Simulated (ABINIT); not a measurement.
Something may be wrong with this ABINIT 10.8.3 (patched build) calculation of CoGe2.

run.abi

```
ndtset 2

pp_dirpath "./"
pseudos "Co.GGA_PBE-dft.xml, Ge.GGA_PBE-dft.xml"

acell 4.023901428 4.023901428 2.6533793521 Angstrom
rprim
     1.0000000000     0.0000000000     0.0000000000
     0.0000000000     1.0000000000     0.0000000000
     0.0000000000     0.0000000000     1.0000000000
ntypat 2
znucl 27 32
natom 3
typat 1 2 2
chkprim 0
chksymtnons 0
tolsym 1.0e-6
xred
            0.0            0.0            0.0
            1/2            0.0            1/2
            0.0            1/2            1/2

ecut 16.0
pawecutdg 32.0
pawxcdev 0
pawovlp 30

ngkpt 6 6 8
nshiftk 1
shiftk 0.5 0.5 0.5

ixc -116133

nband 32
occopt 3
tsmear 0.05 eV

nsppol 2
spinat
     0.0000000000     0.0000000000     2.0000000000
     0.0000000000     0.0000000000     0.0000000000
     0.0000000000     0.0000000000     0.0000000000

usepawu 1
lpawu 2 -1
upawu 6.2 0.0 eV
jpawu 0.9 0.0 eV
dmatpuopt 3

nstep 60

prteig 0
prtebands 0
prtwf 0
prtden 0
prtpot 0

kptopt1 1
tolvrs1 1.0e-11
prtwf1 1
tolwfr1 1.0e-14
nbdbuf1 4
nline1 6

rfphon2 1
rfatpol2 1 3
rfdir2 1 1 1
kptopt2 2
nqpt2 1
qpt2 0.0 0.0 0.0
tolvrs2 1.0e-8
```

Potentials or basis: unnamed-code PAW PBE default generated set, frozen core.

The run is started by

```bash
$ abinit run.abi > log 2>&1
```

run.abo:

```text
[... set-up lines left out ...]
 ETOT  1  -336.10950824747    -3.361E+02 2.782E+00 1.015E+02 2.092E-01 2.092E-01
 ETOT  2  -337.93302839783    -1.824E+00 1.940E-03 9.155E+02 1.001E+00 1.210E+00
 ETOT  3  -337.20687604274     7.262E-01 1.397E-01 3.983E+01 7.996E-01 4.103E-01
 ETOT  4  -337.36592317749    -1.590E-01 4.179E-02 1.510E+02 6.249E-01 1.035E+00
 ETOT  5  -337.25226436322     1.137E-01 8.823E-03 8.964E+00 2.537E-01 7.814E-01
 ETOT  6  -337.25780238080    -5.538E-03 2.349E-04 1.166E+01 2.598E-02 8.074E-01
 ETOT  7  -337.25146753843     6.335E-03 3.089E-03 2.687E-01 1.338E-02 8.033E-01
 ETOT  8  -337.25185231240    -3.848E-04 3.796E-05 1.305E-01 1.520E-02 8.185E-01
 ETOT  9  -337.25220877976    -3.565E-04 2.715E-05 1.714E-01 2.068E-02 8.392E-01
 ETOT 10  -337.25250832390    -2.995E-04 5.001E-05 1.973E-01 2.293E-02 8.621E-01
 ETOT 11  -337.25272576100    -2.174E-04 4.594E-05 2.413E-01 2.615E-02 8.882E-01
 ETOT 12  -337.25256741549     1.583E-04 2.281E-04 2.021E-02 3.795E-02 9.262E-01
 ETOT 13  -337.25257354402    -6.129E-06 7.729E-06 6.968E-04 1.654E-03 9.278E-01
 ETOT 14  -337.25259710254    -2.356E-05 8.648E-06 2.018E-03 1.278E-02 9.406E-01
 ETOT 15  -337.25257371866     2.338E-05 1.004E-05 8.787E-04 1.728E-02 9.233E-01
 ETOT 16  -337.25256245725     1.126E-05 7.956E-06 8.154E-05 1.624E-02 9.071E-01
 ETOT 17  -337.25255645879     5.998E-06 4.553E-06 1.267E-04 8.659E-03 8.984E-01
 ETOT 18  -337.25253874693     1.771E-05 1.706E-05 3.122E-04 1.451E-02 8.839E-01
 ETOT 19  -337.25255226243    -1.352E-05 1.152E-05 1.912E-04 9.740E-03 8.937E-01
 ETOT 20  -337.25255835945    -6.097E-06 3.013E-06 3.197E-04 6.412E-03 9.001E-01
 ETOT 21  -337.25255690592     1.454E-06 2.383E-07 3.825E-04 1.587E-03 8.985E-01
 ETOT 22  -337.25257186331    -1.496E-05 1.960E-05 6.614E-04 1.770E-02 9.162E-01
 ETOT 23  -337.25259148090    -1.962E-05 1.069E-05 1.659E-03 1.813E-02 9.343E-01
 ETOT 24  -337.25258008758     1.139E-05 2.382E-06 7.185E-04 1.022E-02 9.241E-01
 ETOT 25  -337.25257119234     8.895E-06 2.673E-06 2.665E-04 9.291E-03 9.148E-01
 ETOT 26  -337.25256440134     6.791E-06 2.655E-06 1.987E-04 8.014E-03 9.068E-01
 ETOT 27  -337.25256536437    -9.630E-07 4.632E-08 1.994E-04 9.952E-04 9.078E-01
 ETOT 28  -337.25255354897     1.182E-05 1.241E-05 1.989E-04 1.284E-02 8.949E-01
 ETOT 29  -337.25259773874    -4.419E-05 1.050E-04 1.302E-03 4.369E-02 9.386E-01
 ETOT 30  -337.25256741716     3.032E-05 3.899E-05 2.646E-04 2.824E-02 9.104E-01
 ETOT 31  -337.25254985497     1.756E-05 2.670E-05 3.309E-04 1.859E-02 8.918E-01
 ETOT 32  -337.25254192324     7.932E-06 3.010E-06 5.591E-04 6.475E-03 8.853E-01
 ETOT 33  -337.25251814610     2.378E-05 1.377E-05 1.271E-03 1.180E-02 8.735E-01
 ETOT 34  -337.25256922512    -5.108E-05 1.512E-04 3.012E-04 4.112E-02 9.146E-01
```

**Question.** How did it end, and where is the flaw?

**Answer.** The calculation hadn't finished when its time ran out. The input holds a flaw that was put in on purpose: no wave functions read for the response (getwfk2 = left out).

Timing: the PBEsol+U phonon run behind this was stopped at its time limit after 6.7 min of wall time on one thread of Arm Neoverse V2. The host was shared, so the time is rough.
